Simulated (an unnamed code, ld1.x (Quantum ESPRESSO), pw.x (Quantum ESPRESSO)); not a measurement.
**lithium (Li): does the RRKJ potential hold in the solid?**

Li, norm-conserving RRKJ (Kleinman–Bylander form), made with ld1.x (Quantum ESPRESSO) 7.5 (PBE, scalar-relativistic). Core [He], reference 2s1 2p0. Waves: 2p (bound, empty): rc 4.20 bohr; 2s (bound): rc 2.40 bohr. Local part: the s channel. Core correction: a·sin(br)/r model core inside 2.15 bohr. rho0 = 0.01.

Crystal test: sc Li in pw.x 7.5, no spin, 12³ k-points, Fermi–Dirac smearing 0.01 Ry, cutoffs 50/200 Ry. The lattice is a test structure that the element need not adopt, and mesh and smearing are coarse.

pw.x input:

```
&control
  calculation='scf', prefix='x', pseudo_dir='./', outdir='./tmp', tstress=.true., disk_io='none'
/
&system
  ibrav=0, nat=1, ntyp=1, ecutwfc=50, ecutrho=200, nbnd=7,
  occupations='smearing', smearing='fd', degauss=0.01
/
&electrons
  conv_thr=1e-09, mixing_beta=0.4, electron_maxstep=70
/
ATOMIC_SPECIES
Li 1.0 Li.UPF
CELL_PARAMETERS angstrom
  2.74076239 0.00000000 0.00000000
  0.00000000 2.74076239 0.00000000
  0.00000000 0.00000000 2.74076239
ATOMIC_POSITIONS crystal
Li 0.0000 0.0000 0.0000
K_POINTS automatic
12 12 12 0 0 0
```

```bash
pw.x < Li.scf.in > Li.scf.out
```

Task: How does the run end?

Result: It converges; the pressure is -0.72 GPa against -0.06 GPa from all-electron LAPW. The largest radius (4.20 bohr) exceeds half the bond length (2.59 bohr), so the spheres overlap, which is one possible source of error among others. This is a poor potential for the solid. The log shows:

```
Message from routine setup:
     using ibrav=0 with symmetry is DISCOURAGED, use correct ibrav instead
     lattice parameter (alat)  =       5.1793  a.u.
     unit-cell volume          =     138.9347 (a.u.)^3
     number of electrons       =         1.00
     number of Kohn-Sham states=            7
     kinetic-energy cutoff     =      50.0000  Ry
     charge density cutoff     =     200.0000  Ry
     scf convergence threshold =      1.0E-09
     Exchange-correlation= PBE
     number of k points=    84  Fermi-Dirac smearing, width (Ry)=  0.0100
     iteration #  1     ecut=    50.00 Ry     beta= 0.40
     total energy              =      -0.52562831 Ry
     estimated scf accuracy    <       0.00051507 Ry
     iteration #  2     ecut=    50.00 Ry     beta= 0.40
     total energy              =      -0.52574069 Ry
     estimated scf accuracy    <       0.00018708 Ry
     iteration #  3     ecut=    50.00 Ry     beta= 0.40
     total energy              =      -0.52574370 Ry
     estimated scf accuracy    <       0.00000002 Ry
     iteration #  4     ecut=    50.00 Ry     beta= 0.40
     total energy              =      -0.52574390 Ry
     estimated scf accuracy    <       0.00000007 Ry
     iteration #  5     ecut=    50.00 Ry     beta= 0.40
     the Fermi energy is     0.3889 ev
!    total energy              =      -0.52574390 Ry
     estimated scf accuracy    <          1.7E-10 Ry
     smearing contrib. (-TS)   =      -0.00187708 Ry
     The total energy is F=E-TS. E is the sum of the following terms:
     one-electron contribution =       0.39950161 Ry
     hartree contribution      =       0.00120318 Ry
     xc contribution           =      -0.37675573 Ry
     ewald contribution        =      -0.54781589 Ry
     convergence has been achieved in   5 iterations
          total   stress  (Ry/bohr**3)                   (kbar)     P=       -7.20
     Message from routine punch:
     Nothing written, as per user request (disk_io='none')
```

One of the runs behind this took 0.36 s of wall time on one thread of Arm Neoverse V2. The host was shared with other jobs, which can slow a run.
